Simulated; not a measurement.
All numbers below come from DFT PBE, scalar-relativistic, plane waves, PAW. Settings: cutoff 420 eV, Γ-centred meshes spaced at most about 0.3 Å⁻¹, and about 0.25 Å⁻¹ or finer for metals (2π included), Gaussian smearing. No spin polarisation.

Each guess is relaxed in cell and atoms at zero pressure, on a coarse mesh first where it starts far from rest and then on a converged one. The steps can't lower the symmetry of the start, but it can rise. Energies are static (0 K, no zero-point motion).

Two unrelaxed guesses for GaSbTe4:

A.

```yaml
crystal:
  lattice:
    - [0.00000, 4.51367, 4.51367]
    - [4.51367, 0.00000, 4.51367]
    - [4.51367, 4.51367, 0.00000]
  atoms:
    - { symbol: Ga, position: [0.75000, 0.75000, 0.75000] }
    - { symbol: Sb, position: [0.50000, 0.50000, 0.50000] }
    - { symbol: Te, position: [0.62379, 0.12540, 0.12540] }
    - { symbol: Te, position: [0.12540, 0.62379, 0.12540] }
    - { symbol: Te, position: [0.12540, 0.12540, 0.62379] }
    - { symbol: Te, position: [0.12540, 0.12540, 0.12540] }
```

B.

```yaml
crystal:
  lattice:
    - [4.54895, -4.57309, 0.00000]
    - [4.54895, 4.57309, 0.00000]
    - [0.00000, 0.00000, 4.42452]
  atoms:
    - { symbol: Ga, position: [0.00000, 0.00000, 0.50000] }
    - { symbol: Sb, position: [0.50000, 0.50000, 0.00000] }
    - { symbol: Te, position: [0.80925, 0.80925, 0.00000] }
    - { symbol: Te, position: [0.69826, 0.30174, 0.50000] }
    - { symbol: Te, position: [0.19075, 0.19075, 0.00000] }
    - { symbol: Te, position: [0.30174, 0.69826, 0.50000] }
```

Task: Do they relax into the same structure? If not, which is lower?

Result: No. B ends lower, by 0.33 eV/atom. A: F-43m at 30.7 Å³/atom → F-43m at 30.6 Å³/atom; B: Cmmm at 30.7 Å³/atom → Cmmm at 34.0 Å³/atom. Counting Sb or Te atoms around Ga (for each partner element, those within 1.25 times its shortest distance or 1.15 times the sum of covalent radii, where it is the nearest in units of that sum or under 1.3; the shortest distance is added where it exceeds 1.18 times the sum of covalent radii), the end of A has Ga 12 from 3.7 Å and the end of B has Ga 6. End of A. Conventional cell: a = 9.027 Å. Ga has 12 Te at 3.74 Å and 4 Sb at 3.91 Å (long against covalent radii, as for large ions); Sb is surrounded by 12 Te at 3.74 Å and 4 Ga at 3.91 Å; Te is surrounded by 6 Te at 3.18–3.20 Å, 3 Sb at 3.74 Å and 3 Ga at 3.74 Å. End of B. Conventional cell: a = 9.659 Å, b = 9.883 Å, c = 4.276 Å. Ga has 6 Te at 2.80–2.85 Å; around Sb lie 6 Te at 2.99–3.03 Å; Te on a site of symmetry 2mm has 2 Ga at 2.80 Å and 1 Sb at 3.03 Å; 1 more site not described.

Ends held by symmetry can be saddle points. Neither end is the lowest form computed: that has space group P4/mmm (No. 123) and lies 13 meV/atom below the better end. Even the lowest of the cells shown lies +0.14 eV/atom against the elements. Spin–orbit coupling, which can matter for Sb and Te, is left out. Some structure types and database cells were kept out of the candidates from the start, so a known form may be missing.
